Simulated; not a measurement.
**Two states of RbFeF3**

```
CELL_PARAMETERS angstrom
4.14077 0.00000 0.00000
0.00000 4.14077 0.00000
0.00000 0.00000 4.14077
ATOMIC_POSITIONS crystal
Fe 0.00000 0.00000 0.00000
F 0.50000 0.00000 0.00000
F 0.00000 0.50000 0.00000
F 0.00000 0.00000 0.50000
Rb 0.50000 0.50000 0.50000
```

Method: PBE, with U_eff = 3.12 eV on Fe d (all-electron-ortho-atomic projectors); PAW, plane waves to 420 eV, 4×4×4 (shifted by 0.5, 0.5, 0.5 steps) mesh, gaussian occupations (width 0.0336 eV), atoms fixed.

State A: no moments (collinear spin). State B: Fe1 up (collinear spin).

Task: Which state is lower, and how do they differ?

Result: State B is lower by 382.1 meV an atom at zero smearing.

| state | free energy (meV/atom) | largest moment in a small sphere (μB) | net moment (μB/cell) | gap on mesh (eV) | pressure (GPa) | largest force (eV/Å) |
| --- | --- | --- | --- | --- | --- | --- |
| A | 382.1 | 0.00 | 0.00 | 2.65 | -2.6 | 0.00 |
| B | 0.0 | 3.46 | 4.00 | 2.47 | 6.1 | 0.00 |

Origin: a known structure type with other elements, at an estimated volume, so it need not be a known compound. Caveats: the mesh misses a band edge that the path finds; gaps of Fe, Co and Ni magnets come out low on these datasets; an odd or shifted mesh can miss the band edges, so this level's true gap may be smaller.

Run times: of two timed runs behind this (inputs of 5 atoms), the shorter took 33 s of wall time and the longer 48 s, on one thread (processor not recorded). The program was a development build.
